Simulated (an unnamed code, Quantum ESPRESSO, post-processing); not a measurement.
# Nb(100), 5 layers against a metal electrode, part 4 of 6

Aim: potential against charge for Nb(100), 5 layers facing a metal electrode, and the capacitance that follows.

Quantum ESPRESSO 7.5; plane-wave DFT, PBEsol, GBRV ultrasoft pseudopotentials; geometry by the unnamed code with PAW datasets.

So far. Step 5 (Ground state): The electrode's potential over the Fermi level goes from 2.415 to 3.697 eV, the far face's from 3.831 to 3.832 eV. Step 6 (Self-consistent run: charge 0.0163 e): The electrode's potential over the Fermi level goes from 3.697 to 5.032 eV, the far face's from 3.832 to 3.832 eV.

## 7. SCF with pw.x: charge 0.0327 e

Contents of q4.in:

```
&control
  prefix = 'q4'
  outdir = './out'
  pseudo_dir = './pseudo'
  calculation = 'scf'
  tprnfor = .true.
/
&system
  ibrav = 0
  nat = 5
  ntyp = 1
  ecutwfc = 40
  ecutrho = 200
  occupations = 'smearing'
  smearing = 'mv'
  degauss = 0.02
  assume_isolated = 'esm'
  esm_bc = 'bc3'
  tot_charge = 0.0327
/
&electrons
  conv_thr = 1e-08
  mixing_beta = 0.4
  electron_maxstep = 120
  mixing_mode = 'local-TF'
  startingpot = 'file'
/
ATOMIC_SPECIES
  Nb  92.9064  nb_pbesol_v1.uspp.F.UPF
CELL_PARAMETERS angstrom
  3.30000000000000 0.00000000000000 0.00000000000000
  0.00000000000000 3.30000000000000 0.00000000000000
  0.00000000000000 0.00000000000000 21.60000000000000
ATOMIC_POSITIONS crystal
  Nb  0.000000000000 0.000000000000 -0.125795192274
  Nb  0.500000000000 0.500000000000 -0.049406303374
  Nb  0.000000000000 0.000000000000 0.026982585526
  Nb  0.500000000000 0.500000000000 0.105443151406
  Nb  -0.000000000000 0.000000000000 0.172091488570
K_POINTS automatic
  8 8 1 0 0 0
```

Run with:

```console
$ cp -r out/q3.save out/q4.save
$ OMP_NUM_THREADS=1 mpirun -n 4 pw.x -nk 4 -in q4.in > q4.out
```

What it wrote:

```text
[banner, memory and clock lines left out]
Program PWSCF v.7.5 starts
[...]
Message from routine setup:
[...]
number of electrons       =        64.97
     number of Kohn-Sham states=           39
     kinetic-energy cutoff     =      40.0000  Ry
     charge density cutoff     =     200.0000  Ry
[...]
number of k points=    15  Marzari-Vanderbilt smearing, width (Ry)=  0.0200
[...]
Dense  grid:    75683 G-vectors     FFT dimensions: (  30,  30, 192)
[...]
The initial density is read from file :
[...]
negative rho (up, down):  4.039E-03 0.000E+00
     Starting wfcs are   65 randomized atomic wfcs
[...]
negative rho (up, down):  4.261E-03 0.000E+00
[...]
estimated scf accuracy    <       2.02089363 Ry
[...]
negative rho (up, down):  3.875E-03 0.000E+00
[...]
estimated scf accuracy    <       0.07121922 Ry
[...]
negative rho (up, down):  3.484E-03 0.000E+00
[...]
estimated scf accuracy    <       0.01018271 Ry
[...]
negative rho (up, down):  3.422E-03 0.000E+00
[...]
estimated scf accuracy    <       0.03548883 Ry
[...]
negative rho (up, down):  2.626E-03 0.000E+00
[...]
estimated scf accuracy    <       0.01115916 Ry
[...]
negative rho (up, down):  2.402E-03 0.000E+00
[...]
estimated scf accuracy    <       0.00277061 Ry
[...]
negative rho (up, down):  2.463E-03 0.000E+00
[...]
estimated scf accuracy    <       0.00465015 Ry
[...]
negative rho (up, down):  2.288E-03 0.000E+00
[...]
estimated scf accuracy    <       0.00102006 Ry
[...]
negative rho (up, down):  2.336E-03 0.000E+00
[...]
estimated scf accuracy    <       0.00050184 Ry
[...]
negative rho (up, down):  2.660E-03 0.000E+00
[...]
estimated scf accuracy    <       0.00119898 Ry
[...]
negative rho (up, down):  2.821E-03 0.000E+00
[...]
estimated scf accuracy    <       0.00039726 Ry
[...]
negative rho (up, down):  3.216E-03 0.000E+00
[...]
estimated scf accuracy    <       0.00036210 Ry
[...]
negative rho (up, down):  3.396E-03 0.000E+00
[...]
estimated scf accuracy    <       0.00003567 Ry
[...]
negative rho (up, down):  3.448E-03 0.000E+00
[...]
estimated scf accuracy    <       0.00005007 Ry
[...]
negative rho (up, down):  3.772E-03 0.000E+00
[...]
estimated scf accuracy    <       0.00004459 Ry
[...]
negative rho (up, down):  3.901E-03 0.000E+00
[...]
estimated scf accuracy    <       0.00005635 Ry
[...]
negative rho (up, down):  4.036E-03 0.000E+00
[...]
estimated scf accuracy    <       0.00006775 Ry
[...]
negative rho (up, down):  4.067E-03 0.000E+00
[...]
estimated scf accuracy    <       0.00002001 Ry
[...]
negative rho (up, down):  4.067E-03 0.000E+00
[...]
estimated scf accuracy    <       0.00001853 Ry
[...]
negative rho (up, down):  4.118E-03 0.000E+00
[...]
estimated scf accuracy    <       0.00000243 Ry
[...]
negative rho (up, down):  4.116E-03 0.000E+00
[...]
estimated scf accuracy    <       0.00000036 Ry
[...]
negative rho (up, down):  4.134E-03 0.000E+00
[...]
estimated scf accuracy    <       0.00000081 Ry
[...]
negative rho (up, down):  4.143E-03 0.000E+00
[...]
estimated scf accuracy    <       0.00000075 Ry
[...]
negative rho (up, down):  4.149E-03 0.000E+00
[...]
estimated scf accuracy    <       0.00000027 Ry
[...]
negative rho (up, down):  4.151E-03 0.000E+00
[...]
estimated scf accuracy    <       0.00000018 Ry
[...]
negative rho (up, down):  4.166E-03 0.000E+00
[...]
estimated scf accuracy    <       0.00000045 Ry
[...]
negative rho (up, down):  4.152E-03 0.000E+00
[...]
estimated scf accuracy    <       0.00000039 Ry
[...]
negative rho (up, down):  4.156E-03 0.000E+00
[...]
estimated scf accuracy    <       0.00000046 Ry
[...]
negative rho (up, down):  4.155E-03 0.000E+00
[...]
estimated scf accuracy    <       0.00000037 Ry
[...]
negative rho (up, down):  4.163E-03 0.000E+00
[...]
estimated scf accuracy    <       0.00000048 Ry
[...]
negative rho (up, down):  4.162E-03 0.000E+00
[...]
estimated scf accuracy    <       0.00000054 Ry
[...]
negative rho (up, down):  4.163E-03 0.000E+00
[...]
estimated scf accuracy    <       0.00000013 Ry
[...]
negative rho (up, down):  4.164E-03 0.000E+00
[...]
estimated scf accuracy    <       0.00000015 Ry
[...]
negative rho (up, down):  4.165E-03 0.000E+00
[...]
estimated scf accuracy    <       0.00000010 Ry
[...]
negative rho (up, down):  4.157E-03 0.000E+00
[...]
estimated scf accuracy    <       0.00000004 Ry
[...]
negative rho (up, down):  4.156E-03 0.000E+00
[...]
estimated scf accuracy    <       0.00000001 Ry
[...]
negative rho (up, down):  4.162E-03 0.000E+00
[...]
the Fermi energy is    -6.4167 ev
!    total energy              =    -589.34419459 Ry
     estimated scf accuracy    <          5.7E-09 Ry
     smearing contrib. (-TS)   =       0.00162405 Ry
     internal energy E=F+TS    =    -589.34581864 Ry
[...]
one-electron contribution =  -45979.66197651 Ry
     hartree contribution      =   22965.64714117 Ry
     xc contribution           =     -91.15679738 Ry
     ewald contribution        =   22515.82581408 Ry
     convergence has been achieved in  37 iterations
     negative rho (up, down):  4.162E-03 0.000E+00
[...]
Total force =     0.084894     Total SCF correction =     0.000308
[...]
```

This step gave:

* Fermi energy: -6.417 eV
* vacuum line at the lower end of the cell, over the Fermi level: 3.836 eV
* slope of the potential above: 0.5455 eV/Å
* vacuum line at the upper end of the cell, over the Fermi level: 6.418 eV

The electrode's potential over the Fermi level goes from 5.032 to 6.418 eV, the far face's from 3.832 to 3.836 eV.

## 8. Ground state: charge 0.0653 e

q5.in, as its differences from the input of step 7:

```diff
@@ -1,3 +1,3 @@
 &control
-  prefix = 'q4'
+  prefix = 'q5'
   outdir = './out'
@@ -18,3 +18,3 @@
   esm_bc = 'bc3'
-  tot_charge = 0.0327
+  tot_charge = 0.0653
 /
```

Run with:

```console
$ cp -r out/q4.save out/q5.save
$ OMP_NUM_THREADS=1 mpirun -n 4 pw.x -nk 4 -in q5.in > q5.out
```

What it wrote:

```text
[banner, memory and clock lines left out]
Program PWSCF v.7.5 starts
[...]
Message from routine setup:
[...]
number of electrons       =        64.93
     number of Kohn-Sham states=           39
     kinetic-energy cutoff     =      40.0000  Ry
     charge density cutoff     =     200.0000  Ry
[...]
number of k points=    15  Marzari-Vanderbilt smearing, width (Ry)=  0.0200
[...]
Dense  grid:    75683 G-vectors     FFT dimensions: (  30,  30, 192)
[...]
The initial density is read from file :
[...]
negative rho (up, down):  4.160E-03 0.000E+00
     Starting wfcs are   65 randomized atomic wfcs
[...]
negative rho (up, down):  5.380E-03 0.000E+00
[...]
estimated scf accuracy    <       9.12690731 Ry
[...]
negative rho (up, down):  4.626E-03 0.000E+00
[...]
estimated scf accuracy    <       0.33339515 Ry
[...]
negative rho (up, down):  4.300E-03 0.000E+00
[...]
estimated scf accuracy    <       0.07422475 Ry
[...]
negative rho (up, down):  4.008E-03 0.000E+00
[...]
estimated scf accuracy    <       0.12701330 Ry
[...]
negative rho (up, down):  2.665E-03 0.000E+00
[...]
estimated scf accuracy    <       0.01985491 Ry
[...]
negative rho (up, down):  2.541E-03 0.000E+00
[...]
estimated scf accuracy    <       0.06593588 Ry
[...]
negative rho (up, down):  1.880E-03 0.000E+00
[...]
estimated scf accuracy    <       0.02542559 Ry
[...]
negative rho (up, down):  1.705E-03 0.000E+00
[...]
estimated scf accuracy    <       0.00592496 Ry
[...]
negative rho (up, down):  1.676E-03 0.000E+00
[...]
estimated scf accuracy    <       0.01653345 Ry
[...]
negative rho (up, down):  1.789E-03 0.000E+00
[...]
estimated scf accuracy    <       0.01541689 Ry
[...]
negative rho (up, down):  2.073E-03 0.000E+00
[...]
estimated scf accuracy    <       0.01088691 Ry
[...]
negative rho (up, down):  1.817E-03 0.000E+00
[...]
estimated scf accuracy    <       0.00129149 Ry
[...]
negative rho (up, down):  2.197E-03 0.000E+00
[...]
estimated scf accuracy    <       0.00027950 Ry
[...]
negative rho (up, down):  2.360E-03 0.000E+00
[...]
estimated scf accuracy    <       0.00032994 Ry
[...]
negative rho (up, down):  3.692E-03 0.000E+00
[...]
estimated scf accuracy    <       0.00019512 Ry
[...]
negative rho (up, down):  3.703E-03 0.000E+00
[...]
estimated scf accuracy    <       0.00008999 Ry
[...]
negative rho (up, down):  3.910E-03 0.000E+00
[...]
estimated scf accuracy    <       0.00007528 Ry
[...]
negative rho (up, down):  4.211E-03 0.000E+00
[...]
estimated scf accuracy    <       0.00003816 Ry
[...]
negative rho (up, down):  4.049E-03 0.000E+00
[...]
estimated scf accuracy    <       0.00002139 Ry
[...]
negative rho (up, down):  4.164E-03 0.000E+00
[...]
estimated scf accuracy    <       0.00001164 Ry
[...]
negative rho (up, down):  4.169E-03 0.000E+00
[...]
estimated scf accuracy    <       0.00001389 Ry
[...]
negative rho (up, down):  4.244E-03 0.000E+00
[...]
estimated scf accuracy    <       0.00001653 Ry
[...]
negative rho (up, down):  4.297E-03 0.000E+00
[...]
estimated scf accuracy    <       0.00000763 Ry
[...]
negative rho (up, down):  4.319E-03 0.000E+00
[...]
estimated scf accuracy    <       0.00000084 Ry
[...]
negative rho (up, down):  4.296E-03 0.000E+00
[...]
estimated scf accuracy    <       0.00000106 Ry
[...]
negative rho (up, down):  4.279E-03 0.000E+00
[...]
estimated scf accuracy    <       0.00000053 Ry
[...]
negative rho (up, down):  4.327E-03 0.000E+00
[...]
estimated scf accuracy    <       0.00000016 Ry
[...]
negative rho (up, down):  4.344E-03 0.000E+00
[...]
estimated scf accuracy    <       0.00000021 Ry
[...]
negative rho (up, down):  4.348E-03 0.000E+00
[...]
estimated scf accuracy    <       0.00000022 Ry
[...]
negative rho (up, down):  4.347E-03 0.000E+00
[...]
estimated scf accuracy    <       0.00000011 Ry
[...]
negative rho (up, down):  4.348E-03 0.000E+00
[...]
estimated scf accuracy    <       0.00000009 Ry
[...]
negative rho (up, down):  4.349E-03 0.000E+00
[...]
estimated scf accuracy    <       0.00000004 Ry
[...]
negative rho (up, down):  4.353E-03 0.000E+00
[...]
the Fermi energy is    -9.2625 ev
!    total energy              =    -589.32542470 Ry
     estimated scf accuracy    <          9.5E-09 Ry
     smearing contrib. (-TS)   =       0.00168158 Ry
     internal energy E=F+TS    =    -589.32710628 Ry
[...]
one-electron contribution =  -45966.07294742 Ry
     hartree contribution      =   22952.06533640 Ry
     xc contribution           =     -91.14530934 Ry
     ewald contribution        =   22515.82581408 Ry
     convergence has been achieved in  33 iterations
     negative rho (up, down):  4.353E-03 0.000E+00
[...]
Total force =     0.084309     Total SCF correction =     0.000422
[...]
```

Hardware: 4 MPI ranks.

This step gave:

- Fermi energy: -9.262 eV
- vacuum line at the lower end of the cell, over the Fermi level: 3.839 eV
- slope of the potential above: 1.089 eV/Å
- vacuum line at the upper end of the cell, over the Fermi level: 9.265 eV

The electrode's potential over the Fermi level goes from 6.418 to 9.265 eV, the far face's from 3.836 to 3.839 eV.

Gauss's law asks for a slope of 180.95 q/A = 1.085 eV/Å in the gap; the run gives 1.089.

Each curve counts from the Fermi level of its own run.

The potential energy (potential at -0.0327 e) oscillates, so the rows of the table below give means over windows of 1.69 Å about each position, cut where the curve ends. Its maxima inside the range that stand out by 2 % of the span (Å: eV): -1.9: -6.41, -0.2: -6.51, 1.5: -5.82, 3.0: -10.4, 6.2: 3.35. Its minima: -2.7: -21.5, -1.0: -21.0, 0.6: -21.3, 2.2: -21.2, 3.7: -21.7.

The runs together. Table of potential energy by z; means over each step:

```
z (Å)  potential at -0.0327 e (eV)  potential at -0.0163 e (eV)  potential at 0 e (eV)  potential at 0.0163 e (eV)  potential at 0.0327 e (eV)  potential at 0.0653 e (eV)
-9.96                         3.83                         3.83                   3.83                        3.83                        3.84                        3.84
-8.27                         3.83                         3.83                   3.83                        3.83                        3.84                        3.84
-6.58                         3.81                         3.81                   3.81                        3.81                        3.82                        3.82
-4.89                         3.20                         3.20                   3.20                        3.20                        3.20                        3.21
-3.20                        -10.5                        -10.5                  -10.4                       -10.5                       -10.4                       -10.4
-1.51                        -13.7                        -13.7                  -13.7                       -13.7                       -13.7                       -13.7
 0.18                        -13.8                        -13.8                  -13.8                       -13.8                       -13.8                       -13.8
 1.87                        -13.5                        -13.5                  -13.5                       -13.5                       -13.5                       -13.5
 3.56                        -14.8                        -14.8                  -14.8                       -14.8                       -14.8                       -14.8
 5.25                         1.50                         1.48                   1.48                        1.49                        1.52                        1.60
 6.94                         3.16                         3.37                   3.63                        3.94                        4.29                        5.06
 8.63                         2.37                         3.00                   3.70                        4.44                        5.24                        6.91
10.32                         1.60                         2.61                   3.70                        4.84                        6.03                        8.49
```

## 9. Potential against charge, and the capacitance

Read from the output:

| Property | Result |
| --- | --- |
| mean capacitance (straight-line fit) | 1.783 μF/cm² |
| effective gap ε₀/C | 4.966 Å |

Electrode's potential less the Fermi level against charge of the slab:

```
charge of the slab (1e13 e/cm²)  electrode's potential less the Fermi level (eV)
                          -3.00                                             1.21
                          -1.50                                             2.42
                           0.00                                             3.70
                           1.50                                             5.03
                           3.00                                             6.42
                           6.00                                             9.27
```

The differential capacitance by charge of the slab:

```
charge of the slab (1e13 e/cm²)  differential capacitance (μF/cm²)
                          -2.25                               2.00
                          -0.75                               1.87
                           0.75                               1.80
                           2.25                               1.74
                           4.50                               1.68
```

(Continued in part 5 of 6.)

[Logs are printed without paths, hosts, clocks, repeated set-up lines and the standing remarks that a program may print on its own settings, such as how far it seeks lower states.]

[Hosts, paths, dates, database ids (printed as entryN), source tags and the programs' standing remarks are cut or masked in the printed files.]

[Maps of the electrostatic potential energy from the unnamed code leave out the sawtooth potential of an applied field or a dipole correction, so their vacuum need not be flat; planar profiles and work functions include it.]
